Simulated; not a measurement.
## Stability test of a PdC cell

The calculation used DFT PBE, scalar-relativistic, plane waves, PAW. Cutoff 420 eV; k points 20×20×20 on the computed 2-atom cell (Γ-centred); Gaussian smearing, width 0.10 eV; no spin polarisation.

The cell below (2 atoms, Pm-3m (No. 221)) is relaxed within its symmetry. It is a trial structure, and others of PdC can lie lower.

```xyz
2
Lattice="2.7718 0.0000 0.0000 0.0000 2.7718 0.0000 0.0000 0.0000 2.7716" Properties=species:S:1:pos:R:3 pbc="T T T"
Pd    1.3859    1.3859    1.3858
C     0.0000    0.0000    0.0000
```

For the test a repeat of it with 8 atoms was strained at random by about 1.5 %, the atoms were moved at random (σ = 0.05 Å), and all was relaxed without symmetry on a coarse k mesh with 0.1 eV smearing.

The k mesh leaves about 4 meV/atom of noise in metals.

(1) What happens?

## Answers

(1) It doesn't return. The energy falls by 632 meV/atom on that mesh, the volume changes by +20.4 %, and the end has space group P1 (No. 1) at a loose tolerance.

Cost: 3 runs of about 9.8 core-minutes in all, on Intel Xeon 6975P-C (Granite Rapids) (shared hosts).